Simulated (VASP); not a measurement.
# Ti2C (Fd-3m) in VASP: further runs

Runs on Ti2C. Level: PBE. Tasks: equation of state.

Program: VASP 6.6.1. These are calculated values, not measurements. Logs are shortened: lines on timing, memory, paths and dates and some standing lists are left out, and cuts for length are marked.

## Step 1: The structure

Symmetry: Fd-3m, No. 227, cubic system. Conventional cell: a = 8.637 Å, b = 8.637 Å, c = 8.637 Å, α = 90.00°, β = 90.00°, γ = 90.00°. Ti (site symmetry 3m) has 3 C at 2.11 Å as nearest neighbours. C (site symmetry -3m) is surrounded by 6 Ti at 2.11 Å.

The cell was built by a generator and needn't be a form met in nature.

## Step 2: Equation of state, PBE, 13.42 Å³/atom

Input file INCAR:

```
SYSTEM = Ti2C
ALGO = Normal ; EDIFF = 1E-6
EDIFFG = -0.02 ; ENCUT = 520
GGA = PE ; IBRION = 2
ISIF = 4 ; ISMEAR = 0
KPAR = 4 ; LASPH = .True.
LCHARG = .False. ; LREAL = .False.
LWAVE = .False. ; NELM = 100
NSW = 30 ; PREC = Accurate
SIGMA = 0.1
```

Input file KPOINTS:

```
k-points
0
Gamma
  6 6 6
  0 0 0
```

Input file POSCAR:

```
Ti2C
1.0
    0.0000000000      4.3186100000      4.3186100000
    4.3186100000      0.0000000000      4.3186100000
    4.3186100000      4.3186100000      0.0000000000
Ti C
8 4
Direct
    0.8811840000      0.8811840000      0.8811840000
    0.8811840000      0.3564490000      0.8811840000
    0.8811840000      0.8811840000      0.3564490000
    0.3688160000      0.3688160000      0.8935510000
    0.3688160000      0.8935510000      0.3688160000
    0.3564490000      0.8811840000      0.8811840000
    0.3688160000      0.3688160000      0.3688160000
    0.8935510000      0.3688160000      0.3688160000
    0.1250000000      0.6250000000      0.1250000000
    0.1250000000      0.1250000000      0.6250000000
    0.6250000000      0.1250000000      0.1250000000
    0.1250000000      0.1250000000      0.1250000000
```

Potentials or basis: VASP PAW PBE potentials, release 64 (Ti_sv, C).

On the command line:

```console
> cat potpaw_PBE.64/Ti_sv/POTCAR potpaw_PBE.64/C/POTCAR > POTCAR
> mpirun -np 4 vasp_std > vasp.out
```

OUTCAR:

```text
SYSTEM = Ti2C
   EDIFF = 1E-6
   EDIFFG = -0.02
   ENCUT = 520
   GGA = PE
   IBRION = 2
   ISIF = 4
   ISMEAR = 0
   LASPH = .True.
   LREAL = .False.
   NELM = 100
   NSW = 30
   PREC = Accurate

 ion  position               nearest neighbor table
   1  0.881  0.881  0.881-   9 2.11  10 2.11  11 2.11   2 2.90   3 2.90   6 2.90
   2  0.881  0.356  0.881-  12 2.11  11 2.11  10 2.11   1 2.90   3 2.90   6 2.90
   3  0.881  0.881  0.356-  12 2.11  11 2.11   9 2.11   1 2.90   2 2.90   6 2.90
   4  0.369  0.369  0.894-  12 2.11  11 2.11   9 2.11   5 2.90   7 2.90   8 2.90
   5  0.369  0.894  0.369-  12 2.11  11 2.11  10 2.11   4 2.90   7 2.90   8 2.90
   6  0.356  0.881  0.881-  12 2.11  10 2.11   9 2.11   1 2.90   2 2.90   3 2.90
   7  0.369  0.369  0.369-   9 2.11  10 2.11  11 2.11   4 2.90   5 2.90   8 2.90
   8  0.894  0.369  0.369-  12 2.11  10 2.11   9 2.11   4 2.90   5 2.90   7 2.90
   9  0.125  0.625  0.125-   1 2.11   7 2.11   4 2.11   6 2.11   3 2.11   8 2.11
  10  0.125  0.125  0.625-   1 2.11   7 2.11   5 2.11   6 2.11   2 2.11   8 2.11
  11  0.625  0.125  0.125-   1 2.11   7 2.11   3 2.11   4 2.11   5 2.11   2 2.11
  12  0.125  0.125  0.125-   2 2.11   3 2.11   4 2.11   5 2.11   6 2.11   8 2.11

  LATTYP: Found a face centered cubic cell.
 ALAT       =     8.6372200000

  Lattice vectors:

 A1 = (   0.0000000000,   4.3186100000,   4.3186100000)
 A2 = (   4.3186100000,   0.0000000000,   4.3186100000)
 A3 = (   4.3186100000,   4.3186100000,   0.0000000000)

Analysis of symmetry for initial positions (statically):
=====================================================================
 Subroutine PRICEL returns:
 Original cell was already a primitive cell.

 Routine SETGRP: Setting up the symmetry group for a
 face centered cubic supercell.

 Subroutine GETGRP returns: Found 48 space group operations
 (whereof 24 operations were pure point group operations)
 out of a pool of 48 trial point group operations.

The static configuration has the point symmetry T_d .
 The point group associated with its full space group is O_h .

Analysis of symmetry for dynamics (positions and initial velocities):
=====================================================================
 Subroutine PRICEL returns:
 Original cell was already a primitive cell.

 Routine SETGRP: Setting up the symmetry group for a
 face centered cubic supercell.

 Subroutine GETGRP returns: Found 48 space group operations
 (whereof 24 operations were pure point group operations)
 out of a pool of 48 trial point group operations.

The dynamic configuration has the point symmetry T_d .
 The point group associated with its full space group is O_h .

 Subroutine INISYM returns: Found 48 space group operations
 (whereof 24 operations are pure point group operations),
 and found     1 'primitive' translations

----------------------------------------------------------------------------------------

                                     Primitive cell

  volume of cell :     161.0875

  direct lattice vectors                    reciprocal lattice vectors
     0.000000000  4.318610000  4.318610000    -0.115777993  0.115777993  0.115777993
     4.318610000  0.000000000  4.318610000     0.115777993 -0.115777993  0.115777993
     4.318610000  4.318610000  0.000000000     0.115777993  0.115777993 -0.115777993

  length of vectors
     6.107436833  6.107436833  6.107436833     0.200533367  0.200533367  0.200533367

  position of ions in fractional coordinates (direct lattice)
     0.881184000  0.881184000  0.881184000
     0.881184000  0.356449000  0.881184000
     0.881184000  0.881184000  0.356449000
     0.368816000  0.368816000  0.893551000
     0.368816000  0.893551000  0.368816000
     0.356449000  0.881184000  0.881184000
     0.368816000  0.368816000  0.368816000
     0.893551000  0.368816000  0.368816000
     0.125000000  0.625000000  0.125000000
     0.125000000  0.125000000  0.625000000
     0.625000000  0.125000000  0.125000000
     0.125000000  0.125000000  0.125000000

  ion indices of the primitive-cell ions
   primitive index   ion index
                 1           1
                 2           2
                 3           3
                 4           4
                 5           5
                 6           6
                 7           7
                 8           8
                 9           9
                10          10
                11          11
                12          12

----------------------------------------------------------------------------------------

 KPOINTS: k-points

Automatic generation of k-mesh.
 Grid dimensions read from file:
 generate k-points for:    6    6    6

 Generating k-lattice:

  Cartesian coordinates                     Fractional coordinates (reciprocal lattice)
    -0.019296332  0.019296332  0.019296332     0.166666667  0.000000000  0.000000000
     0.019296332 -0.019296332  0.019296332     0.000000000  0.166666667  0.000000000
     0.019296332  0.019296332 -0.019296332     0.000000000  0.000000000  0.166666667

  Length of vectors
     0.033422228  0.033422228  0.033422228

  Shift w.r.t. Gamma in fractional coordinates (k-lattice)
     0.000000000  0.000000000  0.000000000

 Subroutine IBZKPT returns following result:
 ===========================================

 Found     16 irreducible k-points:

 Following reciprocal coordinates:
            Coordinates               Weight
  0.000000  0.000000  0.000000      1.000000
  0.166667  0.000000  0.000000      8.000000
  0.333333  0.000000  0.000000      8.000000
  0.500000  0.000000  0.000000      4.000000
  0.166667  0.166667  0.000000      6.000000
  0.333333  0.166667  0.000000     24.000000
[... 8 lines left out ...]
 -0.333333  0.333333  0.166667     24.000000
 -0.333333  0.500000  0.166667     12.000000
   k-points           NKPTS =     16   k-points in BZ     NKDIM =     16   number of bands    NBANDS=     67
   number of dos      NEDOS =    301   number of ions     NIONS =     12
   total plane-waves  NPLWV = 110592
   dimension x,y,z NGX =    48 NGY =   48 NGZ =   48
   dimension x,y,z NGXF=    96 NGYF=   96 NGZF=   96
   ions per type =               8   4
   NGX,Y,Z   is equivalent  to a cutoff of  13.07, 13.07, 13.07 a.u.
   NGXF,Y,Z  is equivalent  to a cutoff of  26.13, 26.13, 26.13 a.u.
 SYSTEM =  Ti2C
   PREC   = accura    normal or accurate (medium, high low for compatibility)
   ISTART =      0    job   : 0-new  1-cont  2-samecut
   ICHARG =      2    charge: 1-file 2-atom 10-const
   ISPIN  =      1    spin polarized calculation?
   LNONCOLLINEAR =      F non collinear calculations
   LSORBIT =      F    spin-orbit coupling
   LASPH  =      T    aspherical Exc in radial PAW
   ENCUT  =  520.0 eV  38.22 Ry    6.18 a.u.  11.36 11.36 11.36*2*pi/ulx,y,z
   NELM   =    100;   NELMIN=  2; NELMDL= -5     # of ELM steps
   EDIFF  = 0.1E-05   stopping-criterion for ELM
   LREAL  =      F    real-space projection
   EDIFFG = -.2E-01   stopping-criterion for IOM
   NSW    =     30    number of steps for IOM
   IBRION =      2    ionic relax: 0-MD 1-quasi-New 2-CG
   NFREE  =      1    steps in history (QN), initial steepest desc. (CG)
   ISIF   =      4    stress and relaxation
   ISYM   =      2    0-nonsym 1-usesym 2-fastsym
   POTIM  = 0.5000    time-step for ionic-motion
   TEBEG  =    0.0;   TEEND  =   0.0 temperature during run
   PSTRESS=    0.0 pullay stress
   NELECT =     112.0000    total number of electrons
   NUPDOWN=      -1.0000    fix difference up-down
   EMIN   =  10.00;   EMAX   =-10.00  energy-range for DOS
   EFERMI =   0.00;   METHOD = LEGACY
   ISMEAR =     0;   SIGMA  =   0.10  broadening in eV -4-tet -1-fermi 0-gaus
   EFERMI_NEDOS =   21; number of points for ismear=-14 and -15
   IALGO  =     38    algorithm
   IMIX   =      4    mixing-type and parameters
     AMIX     =   0.40;   BMIX     =  1.00
     AMIX_MAG =   1.60;   BMIX_MAG =  1.00
  volume/ion in A,a.u.               =      13.42        90.59
  Fermi-wavevector in a.u.,A,eV,Ry     =   1.450308  2.740684 28.618396  2.103393
  Thomas-Fermi vector in A             =   2.567935
   LORBIT       =      0    0 simple, 1 ext, 2 COOP (PROOUT), +10 PAW based schemes
   GGA     = PE    functional components
   LHFCALC =     F    Hartree Fock is set to
   AEXX    =    0.0000 exact exchange contribution
   IVDW    =     0    specifies the selected vdW correction
   LEPSILON=     F    determine dielectric tensor
   LRPA    =     F    only Hartree local field effects (RPA)
 conjugate gradient relaxation of ions
 non-spin polarized calculation
 Gauss-broadening in eV      SIGMA  =   0.10
  energy-cutoff  :      520.00
  volume of cell :      161.09
 maximum number of plane-waves:      4361
 NGX is ok and might be reduce to    48
   NGX = 23   NGY = 23   NGZ = 23

 number of electron     112.0000002 magnetization

 Free energy of the ion-electron system (eV)
  ---------------------------------------------------
  ext. energy  EPLUGINS =         0.00000000
  ---------------------------------------------------
  free energy    TOTEN  =      -107.48280990 eV

  energy without entropy =     -107.45863046  energy(sigma->0) =     -107.47072018

 E-fermi :   8.1146     XC(G=0): -11.7219

 val. band max:        8.1051898379   @ k =  -0.1667   0.1667   0.0000
 cond. band min:       8.1553547871   @ k =  -0.3333   0.3333   0.0000
 fundamental gap:      0.0501649492
 Fermi energy:         8.1145969237

 k-point     1 :       0.0000    0.0000    0.0000
  band No.  band energies     occupation
      1     -48.6218      2.00000
      2     -48.5501      2.00000
      3     -48.5399      2.00000
      4     -48.5399      2.00000
      5     -48.5399      2.00000
      6     -48.5163      2.00000
[... 59 lines left out ...]
     66      10.7376      0.00000
     67      10.9727      0.00000
[... 1048 lines left out ...]
     66       9.8045      0.00000
     67      10.1306      0.00000

------------------------ aborting loop because EDIFF is reached ----------------------------------------

  FORCE on cell =-STRESS in cart. coord.  units (eV):
  Direction    XX          YY          ZZ          XY          YZ          ZX
  --------------------------------------------------------------------------------------
  -------------------------------------------------------------------------------------
  Total       -0.0382689     -0.0382689     -0.0382689     -0.0000000      0.0000000      0.0000000
  in kB       -0.3806224     -0.3806224     -0.3806224     -0.0000000      0.0000000      0.0000000
  external PRESSURE =      -0.3806224 kB  Pullay stress =       0.0000000 kB

 VOLUME and BASIS-vectors are now :
 -----------------------------------------------------------------------------
  energy-cutoff  :      520.00
  volume of cell :      161.09
      direct lattice vectors                 reciprocal lattice vectors
     0.000000000  4.318610000  4.318610000    -0.115777993  0.115777993  0.115777993
     4.318610000  0.000000000  4.318610000     0.115777993 -0.115777993  0.115777993
     4.318610000  4.318610000  0.000000000     0.115777993  0.115777993 -0.115777993

 POSITION                                       TOTAL-FORCE (eV/Angst)
 -----------------------------------------------------------------------------------
      7.61098      7.61098      7.61098        -0.000183     -0.000183     -0.000183
      5.34485      7.61098      5.34485         0.000183     -0.000183      0.000183
      5.34485      5.34485      7.61098         0.000183      0.000183     -0.000183
      5.45167      5.45167      3.18554        -0.000183     -0.000183      0.000183
      5.45167      3.18554      5.45167        -0.000183      0.000183     -0.000183
      7.61098      5.34485      5.34485        -0.000183      0.000183      0.000183
      3.18554      3.18554      3.18554         0.000183      0.000183      0.000183
      3.18554      5.45167      5.45167         0.000183     -0.000183     -0.000183
      3.23896      1.07965      3.23896         0.000000      0.000000      0.000000
      3.23896      3.23896      1.07965         0.000000      0.000000      0.000000
      1.07965      3.23896      3.23896         0.000000      0.000000      0.000000
      1.07965      1.07965      1.07965         0.000000      0.000000      0.000000
 -----------------------------------------------------------------------------------
    total drift:                                0.000000      0.000000      0.000000

  FREE ENERGIE OF THE ION-ELECTRON SYSTEM (eV)
  ---------------------------------------------------
  free  energy   TOTEN  =      -107.4828099036 eV

  energy  without entropy=     -107.4586304638  energy(sigma->0) =     -107.47072018

 reached required accuracy - stopping structural energy minimisation
```

Run time: 2.2 min. Hardware: 4 MPI ranks of Intel Xeon Platinum 8375C at 2.90GHz (Ice Lake), shared host; peak memory 0.38 GiB.

Results:

```
Free energy            : -107.4828 eV
Pressure               : 0.0 GPa
Band gap on the k mesh : none (metal or under the smearing width)
```

## Step 3: Equation of state, PBE, 13.02 Å³/atom (volume scaled by 0.97)

INCAR is that of step 2.

KPOINTS is that of step 2.

Edit POSCAR of step 2 so:

```diff
@@ -2,5 +2,5 @@
 1.0
-    0.0000000000      4.3186100000      4.3186100000
-    4.3186100000      0.0000000000      4.3186100000
-    4.3186100000      4.3186100000      0.0000000000
+    0.0000000000      4.2749846941      4.2749846941
+    4.2749846941      0.0000000000      4.2749846941
+    4.2749846941      4.2749846941      0.0000000000
 Ti C
```

Potentials or basis: VASP PAW PBE potentials, release 64 (Ti_sv, C).

On the command line:

```console
> cat potpaw_PBE.64/Ti_sv/POTCAR potpaw_PBE.64/C/POTCAR > POTCAR
> mpirun -np 4 vasp_std > vasp.out
```

It took 5 min on 4 MPI ranks of Intel Xeon Platinum 8375C at 2.90GHz (Ice Lake), shared host; peak memory 0.4 GiB.

Results (log left out):

| Item | Value |
| --- | --- |
| Free energy | -107.4153 eV |
| Pressure | 4.5 GPa |
| Band gap on the k mesh | none (metal or under the smearing width) |

## Step 4: Equation of state, PBE, 13.83 Å³/atom (volume scaled by 1.03)

INCAR is that of step 3.

KPOINTS is that of step 3.

Edit POSCAR of step 3 so:

```diff
@@ -2,5 +2,5 @@
 1.0
-    0.0000000000      4.2749846941      4.2749846941
-    4.2749846941      0.0000000000      4.2749846941
-    4.2749846941      4.2749846941      0.0000000000
+    0.0000000000      4.3613712958      4.3613712958
+    4.3613712958      0.0000000000      4.3613712958
+    4.3613712958      4.3613712958      0.0000000000
 Ti C
```

On the command line:

```console
> cat potpaw_PBE.64/Ti_sv/POTCAR potpaw_PBE.64/C/POTCAR > POTCAR
> mpirun -np 4 vasp_std > vasp.out
```

It took 4 min on 4 MPI ranks of Intel Xeon Platinum 8375C at 2.90GHz (Ice Lake), shared host; peak memory 0.4 GiB.

It converged, with:

```yaml
Free_energy: -107.4238 eV
Pressure: -3.8 GPa
Largest_force: 0.014 eV/Å
Band_gap_on_the_k_mesh: none (metal or under the smearing width)
```

## Step 5: Equation of state, PBE, 12.62 Å³/atom (volume scaled by 0.94)

INCAR is that of step 4.

KPOINTS is that of step 4.

Edit POSCAR of step 4 so:

```diff
@@ -2,5 +2,5 @@
 1.0
-    0.0000000000      4.3613712958      4.3613712958
-    4.3613712958      0.0000000000      4.3613712958
-    4.3613712958      4.3613712958      0.0000000000
+    0.0000000000      4.2304503650      4.2304503650
+    4.2304503650      0.0000000000      4.2304503650
+    4.2304503650      4.2304503650      0.0000000000
 Ti C
```

On the command line:

```console
> cat potpaw_PBE.64/Ti_sv/POTCAR potpaw_PBE.64/C/POTCAR > POTCAR
> mpirun -np 4 vasp_std > vasp.out
```

Run time: 5.5 min. Hardware: 4 MPI ranks of Intel Xeon Platinum 8375C at 2.90GHz (Ice Lake), shared host; peak memory 0.4 GiB.

It converged, with:

- Free energy: -107.2000 eV
- Pressure: 9.8 GPa
- Band gap on the k mesh: none (metal or under the smearing width)

## Step 6: Equation of state, PBE, 14.23 Å³/atom (volume scaled by 1.06)

INCAR is that of step 5.

KPOINTS is that of step 5.

Edit POSCAR of step 5 so:

```diff
@@ -2,5 +2,5 @@
 1.0
-    0.0000000000      4.2304503650      4.2304503650
-    4.2304503650      0.0000000000      4.2304503650
-    4.2304503650      4.2304503650      0.0000000000
+    0.0000000000      4.4033101310      4.4033101310
+    4.4033101310      0.0000000000      4.4033101310
+    4.4033101310      4.4033101310      0.0000000000
 Ti C
```

Potentials or basis: VASP PAW PBE potentials, release 64 (Ti_sv, C).

On the command line:

```console
> cat potpaw_PBE.64/Ti_sv/POTCAR potpaw_PBE.64/C/POTCAR > POTCAR
> mpirun -np 4 vasp_std > vasp.out
```

Run time: 4 min. Hardware: 4 MPI ranks of Intel Xeon Platinum 8375C at 2.90GHz (Ice Lake), shared host; peak memory 0.41 GiB.

The run converged. Its results:

```
Free energy            : -107.2572 eV
Pressure               : -7.2 GPa
Largest force          : 0.012 eV/Å
Band gap on the k mesh : none (metal or under the smearing width)
```

## Step 7: Equation of state, PBE, 12.22 Å³/atom (volume scaled by 0.91)

INCAR is that of step 6.

KPOINTS is that of step 6.

Edit POSCAR of step 6 so:

```diff
@@ -2,5 +2,5 @@
 1.0
-    0.0000000000      4.4033101310      4.4033101310
-    4.4033101310      0.0000000000      4.4033101310
-    4.4033101310      4.4033101310      0.0000000000
+    0.0000000000      4.1849581256      4.1849581256
+    4.1849581256      0.0000000000      4.1849581256
+    4.1849581256      4.1849581256      0.0000000000
 Ti C
```

On the command line:

```console
> cat potpaw_PBE.64/Ti_sv/POTCAR potpaw_PBE.64/C/POTCAR > POTCAR
> mpirun -np 4 vasp_std > vasp.out
```

It took 4.5 min on 4 MPI ranks of Intel Xeon Platinum 8375C at 2.90GHz (Ice Lake), shared host; peak memory 0.39 GiB.

The run converged. Its results:

- Free energy: -106.8122 eV
- Pressure: 15.9 GPa
- Largest force: 0.007 eV/Å
- Band gap on the k mesh: none (metal or under the smearing width)

## Step 8: Equation of state, PBE, 14.63 Å³/atom (volume scaled by 1.09)

INCAR is that of step 7.

KPOINTS is that of step 7.

Edit POSCAR of step 7 so:

```diff
@@ -2,5 +2,5 @@
 1.0
-    0.0000000000      4.1849581256      4.1849581256
-    4.1849581256      0.0000000000      4.1849581256
-    4.1849581256      4.1849581256      0.0000000000
+    0.0000000000      4.4444649476      4.4444649476
+    4.4444649476      0.0000000000      4.4444649476
+    4.4444649476      4.4444649476      0.0000000000
 Ti C
```

On the command line:

```console
> cat potpaw_PBE.64/Ti_sv/POTCAR potpaw_PBE.64/C/POTCAR > POTCAR
> mpirun -np 4 vasp_std > vasp.out
```

Run time: 5.3 min. Hardware: 4 MPI ranks of Intel Xeon Platinum 8375C at 2.90GHz (Ice Lake), shared host; peak memory 0.41 GiB.

Results (log left out):

```
Free energy            : -106.9992 eV
Pressure               : -10.0 GPa
Band gap on the k mesh : none (metal or under the smearing width)
```
